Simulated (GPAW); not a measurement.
# AlCu (F-43m) in GPAW: further runs, part 2 of 2

GPAW 26.7.0. The steps go on from the part before.

## (4) Optical spectrum, PBE

This run uses another cell than the first one, of 11.26 Å³/atom, 1.043 times its volume.

run.py reads:

```python
from ase import Atoms
from ase.dft.bandgap import bandgap
from ase.io import write
from gpaw import GPAW, PW
from gpaw.response.df import DielectricFunction

atoms = Atoms(['Al', 'Cu'],
              cell=[[0.0, 2.2416207345, 2.2416207345],
                    [2.2416207345, 0.0, 2.2416207345],
                    [2.2416207345, 2.2416207345, 0.0]],
              scaled_positions=[[0.75, 0.75, 0.75],
                                [0.0, 0.0, 0.0]],
              pbc=True)

calc = GPAW(mode=PW(500),
            xc='PBE',
            kpts={'size': (8, 8, 8), 'gamma': True},
            occupations={'name': 'fermi-dirac', 'width': 0.05},
            nbands=17,
            convergence={'density': 1e-06},
            maxiter=150,
            txt='gpaw.txt')
atoms.calc = calc
energy = atoms.get_potential_energy()
calc.write('gs.gpw')
write('result.traj', atoms)
print(f'Energy: {energy:.6f} eV')
print('Fermi level:', round(calc.get_fermi_level(), 4), 'eV')
print(f'Gap: {bandgap(calc)[0]:.4f} eV, direct: {bandgap(calc, direct=True)[0]:.4f} eV')

dense = calc.fixed_density(kpts={'size': (26, 26, 26), 'gamma': True},
                           nbands=33, convergence={'bands': 27, 'eigenstates': 1e-7},
                           update_fermi_level=True, txt='dense.txt')
dense.write('dense.gpw', mode='all')

df = DielectricFunction('dense.gpw', frequencies={'type': 'nonlinear', 'domega0': 0.05, 'omega2': 10},
                        eta=0.1, ecut=50, nbands=27, rate='eta', txt='df.txt')
for direction in ['x']:
    df.get_dielectric_function(xc='RPA', direction=direction, filename=f'df_{direction}.csv')
```

Potentials or basis: GPAW PAW data sets (gpaw-data 1.2.1), pw.

Started as:

```bash
> OMP_NUM_THREADS=1 python run.py
```

gpaw.txt:

```text
__  _  _
 | _ |_)|_||  |
 |__||  | ||/\| - 26.7.0

Input parameters:
  mode=PW(ecut=500.0),
  convergence={'density': 1e-06},
  kpts=MonkhorstPack(size=(8, 8, 8), gamma=True),
  maxiter=150,
  nbands=17,
  occupations=Occupations(name='fermi-dirac', width=0.05),
  xc=XC(name='PBE')

Diagonalizing LCAO Hamiltonian
Converting LCAO to pw mode

                  Al

       Cu

Atoms  # Å, Bohr magnetons
|   | symbol |        x |        y |        z |    initial magnetic moments |
|---|--------|----------|----------|----------|-----------------------------|
| 0 |     Al | 3.362431 | 3.362431 | 3.362431 | ( 0.0000,  0.0000,  0.0000) |
| 1 |     Cu | 0.000000 | 0.000000 | 0.000000 | ( 0.0000,  0.0000,  0.0000) |

Unit cell  # Å
| periodic |        x |        y |        z |  lengths |    angles |
|----------|----------|----------|----------|----------|-----------|
|      yes | 0.000000 | 2.241621 | 2.241621 | 3.170130 | 60.000000 |
|      yes | 2.241621 | 0.000000 | 2.241621 | 3.170130 | 60.000000 |
|      yes | 2.241621 | 2.241621 | 0.000000 | 3.170130 | 60.000000 |

Number of symmetries: 24
Symmetry operations  # r_c * U_cc + t_c -> r_c
|    | kind |            matrix            |
|----|------|------------------------------|
|  0 |  E   |  1, 0, 0,  0, 1, 0,  0, 0, 1 |
|  1 |  σ   |  1, 0, 0,  0, 0, 1,  0, 1, 0 |
|  2 |  σ   |  1, 0,-1,  0, 1,-1,  0, 0,-1 |
|  3 |  C3  |  1, 0,-1,  0, 0,-1,  0, 1,-1 |
|  4 |  C3  |  1,-1, 0,  0,-1, 1,  0,-1, 0 |
|  5 |  σ   |  1,-1, 0,  0,-1, 0,  0,-1, 1 |
|  6 |  σ   |  0, 1, 0,  1, 0, 0,  0, 0, 1 |
|  7 |  C3  |  0, 1, 0,  0, 0, 1,  1, 0, 0 |
|  8 |  C2  |  0, 1,-1,  1, 0,-1,  0, 0,-1 |
|  9 |  S4  |  0, 1,-1,  0, 0,-1,  1, 0,-1 |
| 10 |  C3  |  0, 0, 1,  1, 0, 0,  0, 1, 0 |
| 11 |  σ   |  0, 0, 1,  0, 1, 0,  1, 0, 0 |
| 12 |  S4  |  0, 0,-1,  1, 0,-1,  0, 1,-1 |
| 13 |  C3  |  0, 0,-1,  0, 1,-1,  1, 0,-1 |
| 14 |  S4  |  0,-1, 1,  1,-1, 0,  0,-1, 0 |
| 15 |  C2  |  0,-1, 1,  0,-1, 0,  1,-1, 0 |
| 16 |  C3  |  0,-1, 0,  1,-1, 0,  0,-1, 1 |
| 17 |  S4  |  0,-1, 0,  0,-1, 1,  1,-1, 0 |
| 18 |  S4  | -1, 1, 0, -1, 0, 1, -1, 0, 0 |
| 19 |  C3  | -1, 1, 0, -1, 0, 0, -1, 0, 1 |
| 20 |  C3  | -1, 0, 1, -1, 1, 0, -1, 0, 0 |
| 21 |  S4  | -1, 0, 1, -1, 0, 0, -1, 1, 0 |
| 22 |  σ   | -1, 0, 0, -1, 1, 0, -1, 0, 1 |
| 23 |  C2  | -1, 0, 0, -1, 0, 1, -1, 1, 0 |

BZ-sampling:
  Number of BZ points: 512
  Number of IBZ points: 29

  Monkhorst-Pack size: [8, 8, 8]
  Monkhorst-Pack shift: [0.0625, 0.0625, 0.0625]

K-points  # in reciprocal-cell coordinates
|     |                                coordinates |     weight |
|-----|--------------------------------------------|------------|
|   0 | (  0.00000000,   0.00000000,   0.00000000) | 0.00195312 |
|   1 | (  0.12500000,   0.12500000,   0.00000000) | 0.01171875 |
|   2 | (  0.12500000,   0.12500000,   0.12500000) | 0.01562500 |
|   3 | (  0.25000000,   0.12500000,   0.12500000) | 0.02343750 |
|   4 | (  0.25000000,   0.25000000,   0.00000000) | 0.01171875 |
|   5 | (  0.25000000,   0.25000000,   0.12500000) | 0.04687500 |
|   6 | (  0.25000000,   0.25000000,   0.25000000) | 0.01562500 |
|   7 | (  0.37500000,   0.25000000,  -0.37500000) | 0.04687500 |
|   8 | (  0.37500000,   0.25000000,   0.12500000) | 0.04687500 |
|   9 | (  0.37500000,   0.25000000,   0.25000000) | 0.04687500 |
| ... |                                            |            |
|  28 | (  0.50000000,   0.50000000,   0.50000000) | 0.00781250 |

Plane wave coefficients: 588
Cutoff: 500.0 eV

Spin-components: 1 (collinear spins)
Bands:           17
Projectors:      11
Spin-degeneracy: 2
Datatype:        complex128

Parallelization:
  kpt:    1
  domain: 1
  band:   1

Density:
  Valence electrons: 14.0
  Components: 1
  Grid points: [18 18 18]
  Charge: 0.0  # |e|

Potential:
  Grid points: [18 18 18]

species:
  Al:
    name:    Aluminium
    Z:       13.0
    valence: 3
    core:    10
    charge:  0.0  # [|e|]
    compensation charges:
      type: gauss
      rc: 0.34  # [Å]
      lmax: 2
    cutoffs:
      filter: 1.91  # [Å]
      core: 2.36  # [Å]
    projectors
    | kind |    occ | energy [eV] | rcut [Å] |
    |------|--------|-------------|----------|
    |   3s |  2.000 |      -7.753 |    1.085 |
    |   3p |  1.000 |      -2.712 |    1.085 |
    |    s |        |      19.459 |    1.085 |
    |    p |        |      24.499 |    1.085 |
    |    d |        |       0.000 |    1.085 |

    Using partial waves for Al as LCAO basis

  Cu:
    name:    Copper
    Z:       29.0
    valence: 11
    core:    18
    charge:  0.0  # [|e|]
    compensation charges:
      type: gauss
      rc: 0.33  # [Å]
      lmax: 2
    cutoffs:
      filter: 2.06  # [Å]
      core: 2.43  # [Å]
    projectors
    | kind |    occ | energy [eV] | rcut [Å] |
    |------|--------|-------------|----------|
    |   4s |  1.000 |      -4.609 |    1.164 |
    |   4p |  0.000 |      -0.698 |    1.164 |
    |   3d | 10.000 |      -5.039 |    1.058 |
    |    s |        |      22.603 |    1.164 |
    |    p |        |      26.513 |    1.164 |
    |    d |        |      22.172 |    1.058 |

    Using partial waves for Cu as LCAO basis

Reference energy: -51624.875106  # eV

eigensolver:
  PPCG
  Converge bands: occupied
  niter=2

density mixing:
  MSR1-Mixer
  Pratt-step length: 0.05
  Maximum mixing coefficient: 0.75
  Old densities: 10
  SVD Regularization: 0.005
  Good broyden scale: 1.0
  Trust region scale: 1.0
  Backstep threshold: 4.0
  History deletion threshold: 6.0
  Fourier metric: weight=20.0, sigma=0.015

occupation numbers:
  Fermi-Dirac:
    width: 0.0500  # eV

poisson solver:
  ecut: 4000.0  # eV

xc functional:
  name: PBE with 2 nearest neighbor stencil

convergence criteria:
- Maximum integral of absolute [dens]ity change: 1e-06 electrons / valence electron
- Maximum [total energy] change in last 3 cyles: 0.0005 eV / valence electron
- Maximum integral of absolute [eigenst]ate change: 4e-08 eV^2 / valence electron
maximum number of iterations: 150

SCF iterations
|iter     | |      energy | eigst |  dens |
|---------|-|-------------|-------|-------|
|iter:   1| |   -3.294880 | +0.39 |       |
|iter:   2| |   -2.562651 | -2.12 | -0.86 |
|iter:   3| |   -1.681896 | -1.64 | -0.98 |
|iter:   4| |   -1.624544 | -2.75 | -1.50 |
|iter:   5| |   -1.599378 | -2.20 | -1.71 |
|iter:   6| |   -1.599818 | -4.52 | -2.76 |
|iter:   7| |   -1.599840c| -4.76 | -3.01 |
|iter:   8| |   -1.599835c| -6.66 | -3.53 |
|iter:   9| |   -1.599834c| -7.08 | -3.83 |
|iter:  10| |   -1.599835c| -8.79c| -4.59 |
|iter:  11| |   -1.599835c| -7.62c| -4.96 |
|iter:  12| |   -1.599835c| -9.24c| -5.83 |
|iter:  13| |   -1.599835c| -9.86c| -6.92c|

Converged in 13 steps
Energy contributions relative to reference atoms: (reference = -51624.875106)

Energy contributions:
  Kinetic:          53.223201
  Coulomb:         -40.198576
  Zero:              0.084650
  External:          0.000000
  Xc:              -14.703177
  Entropy:          -0.011866
  Spinorbit:         0.000000
  ----------------------------
  Free energy:      -1.605768
  Extrapolated:     -1.599835

dipole moment: (-7.014474, -7.014474, -7.014474)  # |e|*Ang

Fermi level: 10.406
Eigenvalues  # (at kpt = [0.000, 0.000, 0.000])
| band index |      eig [eV] | occ [0-2] |
|------------|---------------|-----------|
|          0 |        -1.757 |     2.000 |
|          1 |         4.071 |     2.000 |
|          2 |         4.071 |     2.000 |
|          3 |         4.071 |     2.000 |
|          4 |         4.660 |     2.000 |
|          5 |         4.660 |     2.000 |
|          6 |        18.012 |     0.000 |
|          7 |        18.012 |     0.000 |
|          8 |        18.012 |     0.000 |
|          9 |        20.774 |     0.000 |
|         10 |        20.774 |     0.000 |
|         11 |        20.774 |     0.000 |
|         12 |        25.358 |     0.000 |
|         13 |        25.936 |     0.000 |
|        ... |               |           |
|         16 |        27.957 |     0.000 |

No gap
No difference between direct/indirect transitions
# Writing to gs.gpw (mode='')
```

Run time: 4.2 min. Hardware: 1 thread of Arm Neoverse V1, shared host; peak memory 0.52 GiB.

Results:

```
Free energy            : -1.6058 eV
Band gap on the k mesh : none (metal or under the smearing width)
```

Dielectric function (mean over the directions given):
```tsv
energy (eV)	real part	imaginary part
1.04	-117.41	70.18
1.54	-81.42	34.45
2.18	-43.31	14.97
2.79	-25.78	6.21
3.43	-16.77	3.24
4.03	-11.64	2.29
4.65	-7.77	1.32
5.31	-5.15	1.13
5.91	-3.68	1.79
6.55	-2.84	2.10
7.12	-2.80	2.07
7.81	-2.42	1.70
8.43	-2.17	1.51
9.08	-1.78	1.12
9.66	-1.49	1.21
10.26	-1.32	0.83
10.88	-0.95	0.68
11.52	-0.80	0.63
12.19	-0.46	0.48
12.77	-0.21	0.53
13.48	-0.12	0.68
14.10	-0.04	0.69
14.73	-0.08	0.76
15.39	-0.15	0.57
16.08	0.01	0.43
16.78	0.15	0.51
17.51	0.18	0.43
18.27	0.26	0.45
19.06	0.27	0.41
19.87	0.34	0.41
```

Caveat: the intraband term hangs on this k mesh; the long-wavelength limit can be off by several per cent where d states take part; independent-particle spectra lack excitons.

## (5) Optical spectrum, PBE

This run uses another cell than the first one, of 11.49 Å³/atom, 1.064 times its volume.

Changes to run.py since step 4:

```diff
@@ -7,5 +7,5 @@
 atoms = Atoms(['Al', 'Cu'],
-              cell=[[0.0, 2.2416207345, 2.2416207345],
-                    [2.2416207345, 0.0, 2.2416207345],
-                    [2.2416207345, 2.2416207345, 0.0]],
+              cell=[[0.0, 2.25676728, 2.25676728],
+                    [2.25676728, 0.0, 2.25676728],
+                    [2.25676728, 2.25676728, 0.0]],
               scaled_positions=[[0.75, 0.75, 0.75],
```

Potentials or basis: GPAW PAW data sets (gpaw-data 1.2.1), pw.

Started as:

```bash
> OMP_NUM_THREADS=1 python run.py
```

gpaw.txt:

```text
__  _  _
 | _ |_)|_||  |
 |__||  | ||/\| - 26.7.0

Input parameters:
  mode=PW(ecut=500.0),
  convergence={'density': 1e-06},
  kpts=MonkhorstPack(size=(8, 8, 8), gamma=True),
  maxiter=150,
  nbands=17,
  occupations=Occupations(name='fermi-dirac', width=0.05),
  xc=XC(name='PBE')

Diagonalizing LCAO Hamiltonian
Converting LCAO to pw mode

                  Al

       Cu

Atoms  # Å, Bohr magnetons
|   | symbol |        x |        y |        z |    initial magnetic moments |
|---|--------|----------|----------|----------|-----------------------------|
| 0 |     Al | 3.385151 | 3.385151 | 3.385151 | ( 0.0000,  0.0000,  0.0000) |
| 1 |     Cu | 0.000000 | 0.000000 | 0.000000 | ( 0.0000,  0.0000,  0.0000) |

Unit cell  # Å
| periodic |        x |        y |        z |  lengths |    angles |
|----------|----------|----------|----------|----------|-----------|
|      yes | 0.000000 | 2.256767 | 2.256767 | 3.191551 | 60.000000 |
|      yes | 2.256767 | 0.000000 | 2.256767 | 3.191551 | 60.000000 |
|      yes | 2.256767 | 2.256767 | 0.000000 | 3.191551 | 60.000000 |

Number of symmetries: 24
Symmetry operations  # r_c * U_cc + t_c -> r_c
|    | kind |            matrix            |
|----|------|------------------------------|
|  0 |  E   |  1, 0, 0,  0, 1, 0,  0, 0, 1 |
|  1 |  σ   |  1, 0, 0,  0, 0, 1,  0, 1, 0 |
|  2 |  σ   |  1, 0,-1,  0, 1,-1,  0, 0,-1 |
|  3 |  C3  |  1, 0,-1,  0, 0,-1,  0, 1,-1 |
|  4 |  C3  |  1,-1, 0,  0,-1, 1,  0,-1, 0 |
|  5 |  σ   |  1,-1, 0,  0,-1, 0,  0,-1, 1 |
|  6 |  σ   |  0, 1, 0,  1, 0, 0,  0, 0, 1 |
|  7 |  C3  |  0, 1, 0,  0, 0, 1,  1, 0, 0 |
|  8 |  C2  |  0, 1,-1,  1, 0,-1,  0, 0,-1 |
|  9 |  S4  |  0, 1,-1,  0, 0,-1,  1, 0,-1 |
| 10 |  C3  |  0, 0, 1,  1, 0, 0,  0, 1, 0 |
| 11 |  σ   |  0, 0, 1,  0, 1, 0,  1, 0, 0 |
| 12 |  S4  |  0, 0,-1,  1, 0,-1,  0, 1,-1 |
| 13 |  C3  |  0, 0,-1,  0, 1,-1,  1, 0,-1 |
| 14 |  S4  |  0,-1, 1,  1,-1, 0,  0,-1, 0 |
| 15 |  C2  |  0,-1, 1,  0,-1, 0,  1,-1, 0 |
| 16 |  C3  |  0,-1, 0,  1,-1, 0,  0,-1, 1 |
| 17 |  S4  |  0,-1, 0,  0,-1, 1,  1,-1, 0 |
| 18 |  S4  | -1, 1, 0, -1, 0, 1, -1, 0, 0 |
| 19 |  C3  | -1, 1, 0, -1, 0, 0, -1, 0, 1 |
| 20 |  C3  | -1, 0, 1, -1, 1, 0, -1, 0, 0 |
| 21 |  S4  | -1, 0, 1, -1, 0, 0, -1, 1, 0 |
| 22 |  σ   | -1, 0, 0, -1, 1, 0, -1, 0, 1 |
| 23 |  C2  | -1, 0, 0, -1, 0, 1, -1, 1, 0 |

BZ-sampling:
  Number of BZ points: 512
  Number of IBZ points: 29

  Monkhorst-Pack size: [8, 8, 8]
  Monkhorst-Pack shift: [0.0625, 0.0625, 0.0625]

K-points  # in reciprocal-cell coordinates
|     |                                coordinates |     weight |
|-----|--------------------------------------------|------------|
|   0 | (  0.00000000,   0.00000000,   0.00000000) | 0.00195312 |
|   1 | (  0.12500000,   0.12500000,   0.00000000) | 0.01171875 |
|   2 | (  0.12500000,   0.12500000,   0.12500000) | 0.01562500 |
|   3 | (  0.25000000,   0.12500000,   0.12500000) | 0.02343750 |
|   4 | (  0.25000000,   0.25000000,   0.00000000) | 0.01171875 |
|   5 | (  0.25000000,   0.25000000,   0.12500000) | 0.04687500 |
|   6 | (  0.25000000,   0.25000000,   0.25000000) | 0.01562500 |
|   7 | (  0.37500000,   0.25000000,  -0.37500000) | 0.04687500 |
|   8 | (  0.37500000,   0.25000000,   0.12500000) | 0.04687500 |
|   9 | (  0.37500000,   0.25000000,   0.25000000) | 0.04687500 |
| ... |                                            |            |
|  28 | (  0.50000000,   0.50000000,   0.50000000) | 0.00781250 |

Plane wave coefficients: 604
Cutoff: 500.0 eV

Spin-components: 1 (collinear spins)
Bands:           17
Projectors:      11
Spin-degeneracy: 2
Datatype:        complex128

Parallelization:
  kpt:    1
  domain: 1
  band:   1

Density:
  Valence electrons: 14.0
  Components: 1
  Grid points: [18 18 18]
  Charge: 0.0  # |e|

Potential:
  Grid points: [18 18 18]

species:
  Al:
    name:    Aluminium
    Z:       13.0
    valence: 3
    core:    10
    charge:  0.0  # [|e|]
    compensation charges:
      type: gauss
      rc: 0.34  # [Å]
      lmax: 2
    cutoffs:
      filter: 1.91  # [Å]
      core: 2.36  # [Å]
    projectors
    | kind |    occ | energy [eV] | rcut [Å] |
    |------|--------|-------------|----------|
    |   3s |  2.000 |      -7.753 |    1.085 |
    |   3p |  1.000 |      -2.712 |    1.085 |
    |    s |        |      19.459 |    1.085 |
    |    p |        |      24.499 |    1.085 |
    |    d |        |       0.000 |    1.085 |

    Using partial waves for Al as LCAO basis

  Cu:
    name:    Copper
    Z:       29.0
    valence: 11
    core:    18
    charge:  0.0  # [|e|]
    compensation charges:
      type: gauss
      rc: 0.33  # [Å]
      lmax: 2
    cutoffs:
      filter: 2.06  # [Å]
      core: 2.43  # [Å]
    projectors
    | kind |    occ | energy [eV] | rcut [Å] |
    |------|--------|-------------|----------|
    |   4s |  1.000 |      -4.609 |    1.164 |
    |   4p |  0.000 |      -0.698 |    1.164 |
    |   3d | 10.000 |      -5.039 |    1.058 |
    |    s |        |      22.603 |    1.164 |
    |    p |        |      26.513 |    1.164 |
    |    d |        |      22.172 |    1.058 |

    Using partial waves for Cu as LCAO basis

Reference energy: -51624.875106  # eV

eigensolver:
  PPCG
  Converge bands: occupied
  niter=2

density mixing:
  MSR1-Mixer
  Pratt-step length: 0.05
  Maximum mixing coefficient: 0.75
  Old densities: 10
  SVD Regularization: 0.005
  Good broyden scale: 1.0
  Trust region scale: 1.0
  Backstep threshold: 4.0
  History deletion threshold: 6.0
  Fourier metric: weight=20.0, sigma=0.015

occupation numbers:
  Fermi-Dirac:
    width: 0.0500  # eV

poisson solver:
  ecut: 4000.0  # eV

xc functional:
  name: PBE with 2 nearest neighbor stencil

convergence criteria:
- Maximum integral of absolute [dens]ity change: 1e-06 electrons / valence electron
- Maximum [total energy] change in last 3 cyles: 0.0005 eV / valence electron
- Maximum integral of absolute [eigenst]ate change: 4e-08 eV^2 / valence electron
maximum number of iterations: 150

SCF iterations
|iter     | |      energy | eigst |  dens |
|---------|-|-------------|-------|-------|
|iter:   1| |   -3.650005 | +0.38 |       |
|iter:   2| |   -2.902162 | -2.11 | -0.85 |
|iter:   3| |   -2.028133 | -1.64 | -0.98 |
|iter:   4| |   -1.972598 | -2.80 | -1.49 |
|iter:   5| |   -1.947737 | -2.22 | -1.70 |
|iter:   6| |   -1.948146 | -4.55 | -2.76 |
|iter:   7| |   -1.948170c| -4.78 | -3.01 |
|iter:   8| |   -1.948166c| -6.73 | -3.55 |
|iter:   9| |   -1.948165c| -7.10 | -3.84 |
|iter:  10| |   -1.948165c| -8.81c| -4.59 |
|iter:  11| |   -1.948165c| -7.61c| -4.95 |
|iter:  12| |   -1.948165c| -9.23c| -5.83 |
|iter:  13| |   -1.948165c| -9.85c| -6.90c|

Converged in 13 steps
Energy contributions relative to reference atoms: (reference = -51624.875106)

Energy contributions:
  Kinetic:          49.652220
  Coulomb:         -37.479039
  Zero:              0.085369
  External:          0.000000
  Xc:              -14.200505
  Entropy:          -0.012420
  Spinorbit:         0.000000
  ----------------------------
  Free energy:      -1.954376
  Extrapolated:     -1.948165

dipole moment: (-7.075655, -7.075655, -7.075655)  # |e|*Ang

Fermi level: 10.118
Eigenvalues  # (at kpt = [0.000, 0.000, 0.000])
| band index |      eig [eV] | occ [0-2] |
|------------|---------------|-----------|
|          0 |        -1.880 |     2.000 |
|          1 |         3.898 |     2.000 |
|          2 |         3.898 |     2.000 |
|          3 |         3.898 |     2.000 |
|          4 |         4.482 |     2.000 |
|          5 |         4.482 |     2.000 |
|          6 |        17.659 |     0.000 |
|          7 |        17.659 |     0.000 |
|          8 |        17.659 |     0.000 |
|          9 |        20.305 |     0.000 |
|         10 |        20.305 |     0.000 |
|         11 |        20.305 |     0.000 |
|         12 |        24.902 |     0.000 |
|         13 |        25.504 |     0.000 |
|        ... |               |           |
|         16 |        27.497 |     0.000 |

No gap
No difference between direct/indirect transitions
# Writing to gs.gpw (mode='')
```

Run time: 4.1 min. Hardware: 1 thread of Arm Neoverse V1, shared host; peak memory 0.53 GiB.

What came out:

| Item | Value |
| --- | --- |
| Free energy | -1.9544 eV |
| Band gap on the k mesh | none (metal or under the smearing width) |

Dielectric function (mean over the directions given):
| energy (eV) | real part | imaginary part |
| --- | --- | --- |
| 1.04 | -112.79 | 69.20 |
| 1.43 | -90.87 | 45.36 |
| 1.89 | -53.24 | 19.91 |
| 2.42 | -34.67 | 9.04 |
| 2.79 | -25.26 | 6.26 |
| 3.30 | -17.97 | 3.52 |
| 3.76 | -13.09 | 2.42 |
| 4.16 | -10.55 | 1.84 |
| 4.65 | -7.53 | 1.41 |
| 5.16 | -5.51 | 1.13 |
| 5.53 | -4.13 | 1.57 |
| 6.07 | -3.31 | 1.88 |
| 6.55 | -2.85 | 2.18 |
| 7.04 | -2.84 | 2.08 |
| 7.38 | -2.65 | 1.90 |
| 7.90 | -2.36 | 1.64 |
| 8.43 | -2.15 | 1.43 |
| 8.80 | -1.93 | 1.21 |
| 9.27 | -1.54 | 1.15 |
| 9.76 | -1.53 | 1.06 |
| 10.16 | -1.32 | 0.83 |
| 10.67 | -1.01 | 0.68 |
| 11.20 | -0.86 | 0.65 |
| 11.52 | -0.76 | 0.58 |
| 12.08 | -0.45 | 0.48 |
| 12.53 | -0.25 | 0.52 |
| 13.00 | -0.13 | 0.65 |
| 13.48 | -0.12 | 0.67 |
| 13.97 | -0.04 | 0.70 |
| 14.48 | -0.08 | 0.76 |
| 14.86 | -0.16 | 0.73 |
| 15.39 | -0.13 | 0.54 |
| 15.94 | 0.03 | 0.43 |
| 16.36 | 0.14 | 0.48 |
| 16.93 | 0.11 | 0.49 |
| 17.51 | 0.21 | 0.45 |
| 17.96 | 0.25 | 0.44 |
| 18.58 | 0.23 | 0.45 |
| 19.22 | 0.27 | 0.41 |
| 19.87 | 0.33 | 0.44 |

Caveat: the intraband term hangs on this k mesh; the long-wavelength limit can be off by several per cent where d states take part; independent-particle spectra lack excitons.

## (6) Overview

| cell | gap on the mesh (eV) |
| --- | --- |
| F-43m, 10.8 Å³/atom | none |
| F-43m, 11.03 Å³/atom | none |
| F-43m, 11.26 Å³/atom | none |
| F-43m, 11.49 Å³/atom | none |

Alike in all rows: task optical spectrum; level PBE; potentials or basis GPAW PAW data sets (gpaw-data 1.2.1), pw; no spin polarisation; k mesh 8 × 8 × 8; cutoff (eV) 500; smearing fermi-dirac 0.05 eV.

Every run on the cell as given and a fine mesh finds a metal.

Caveats: the intraband term hangs on this k mesh; the long-wavelength limit can be off by several per cent where d states take part; independent-particle spectra lack excitons.

Absolute energies hang on the potentials; compare differences alone.
